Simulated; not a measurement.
**Energy ranking of In6GeO structures**

These are results of DFT PBE, scalar-relativistic, plane waves, PAW, not measurements. All cells share a 420 eV cutoff and Γ-centred k meshes spaced at most about 0.3 Å⁻¹ (about 0.25 or finer for metals, 2π included). No spin polarisation.

The zero of energy is the elements' standard structures at the same level (O₂ as a molecule); no fitted shifts are applied.

All energies are static (0 K, no zero-point motion). Larger cells and other orderings weren't all tried, so the list isn't exhaustive. For metals, differences of a few meV/atom aren't resolved.

Invented guesses were relaxed alike, and ends that match in structure were merged. ΔE counts from the first row. Coordination counts Ge or In atoms around O (for each partner element, those within 1.25 times its shortest distance or 1.15 times the sum of covalent radii, where it is the nearest in units of that sum or under 1.3; the shortest distance is added where it is long for a bond). The ends were matched against large subsets of the Crystallography Open Database and the Materials Project, so a missing match doesn't prove that a structure is unreported.

| # | reached from | type and space group | atoms | Å³/atom | coordination | ΔE (meV/atom) | gap on mesh (eV) | in databases |
| --- | --- | --- | --- | --- | --- | --- | --- | --- |
| 1 | a relaxed cell, shaken at random and relaxed again | Cm (No. 8) | 8 | 24.8 | O 4 | 0 | 0.00 | no match |
| 2 | GaGePt6 type (I-42m) | I-42m (No. 121) | 8 | 24.7 | O 4 | 9 | 0.00 | no match |
| 3 | random cell | P-31m (No. 162) | 8 | 25.6 | O 6 from 2.5 Å | 53 | 0.00 | no match |
| 4 | a cell proposed by chemical analogy | C2 (No. 5) | 8 | 24.3 | O 6 | 60 | 0.00 | no match |
| 5 | CaPtF6 type (R-3) | R-3 (No. 148) | 8 | 24.0 | O 6 from 2.5 Å | 80 | 0.00 | no match |
| 6 | GdHoAl6 type (P-6m2) | P-6m2 (No. 187) | 8 | 25.8 | O 6 from 2.5 Å | 130 | 0.00 | no match |
| 7 | random cell | P6/mmm (No. 191) | 8 | 29.0 | O 2 | 285 | 0.00 | no match |

The lowest: Space group Cm (No. 8), monoclinic, a = 7.106 Å, b = 10.615 Å, c = 6.299 Å, β = 123.5°. In on a site of symmetry m is surrounded by 1 O at 2.25 Å, 1 Ge at 2.89 Å, 2 In at 3.15 Å, 8 In at 3.47–3.82 Å and 1 Ge at 3.48 Å; around In on a second site of symmetry m lie 1 O at 2.24 Å, 1 Ge at 2.92 Å, 2 In at 3.10 Å and 6 In at 3.47–3.67 Å; around In on a site of symmetry 1 lie 1 O at 2.25 Å, 1 Ge at 2.92 Å, 2 In at 3.07–3.12 Å and 6 In at 3.46–3.75 Å; around Ge lie 6 In at 2.89–3.04 Å; around O lie 4 In at 2.24–2.25 Å, 2 Ge at 3.57–3.63 Å and 4 In at 3.72–3.78 Å; 1 more site not described. Its energy over the elements is −0.20 eV/atom. A negative formation energy is needed for stability but isn't enough: competing phases decide. An observed structure of this formula, if there is one, may be missing.

```cif
data_structure
_symmetry_space_group_name_H-M 'Cm'
_symmetry_Int_Tables_number 8
_cell_length_a 7.1059
_cell_length_b 10.6152
_cell_length_c 6.2989
_cell_angle_alpha 90.000
_cell_angle_beta 123.513
_cell_angle_gamma 90.000
_cell_volume 396.14
loop_
_atom_site_label
_atom_site_type_symbol
_atom_site_symmetry_multiplicity
_atom_site_Wyckoff_symbol
_atom_site_fract_x
_atom_site_fract_y
_atom_site_fract_z
_atom_site_occupancy
In1 In 2 a 0.12430 0.00000 0.69839 1
In2 In 2 a 0.53921 0.00000 0.37174 1
In3 In 4 b 0.17204 0.66941 0.96160 1
In4 In 4 b 0.72498 0.72767 0.45580 1
Ge1 Ge 2 a 0.04779 0.00000 0.10332 1
O1 O 2 a 0.49875 0.00000 0.99309 1
```

The second: Space group I-42m (No. 121), tetragonal, a = 7.426 Å, c = 7.169 Å. Around In on a site of symmetry m lie 1 O at 2.25 Å, 1 Ge at 2.87 Å, 2 In at 3.07 Å, 5 In at 3.55–3.71 Å and 1 Ge at 3.71 Å; In on a site of symmetry 222 has 4 In at 3.07 Å, 6 In at 3.55–3.58 Å, 2 Ge at 3.71 Å and 2 O at 3.71 Å; Ge is surrounded by 4 In at 2.87 Å, 2 O at 3.58 Å and 8 In at 3.71 Å; O is surrounded by 4 In at 2.25 Å, 2 Ge at 3.58 Å and 4 In at 3.71 Å. Counting Ge or In atoms around O, the first and the second both have O 4. Cells relaxed within their symmetry can be saddle points.

```
CELL_PARAMETERS angstrom
-3.71320 3.71320 3.58444
3.71320 -3.71320 3.58444
3.71320 3.71320 -3.58444
ATOMIC_POSITIONS crystal
In 0.85956 0.85956 0.34215
In 0.51741 0.51741 0.65785
In 0.14044 0.48259 0.00000
In 0.48259 0.14044 0.00000
In 0.50000 0.00000 0.50000
In 0.00000 0.50000 0.50000
Ge 0.00000 0.00000 0.00000
O 0.50000 0.50000 0.00000
```

Some structure types and database cells were kept out of the candidates from the start, so a known form may be missing.
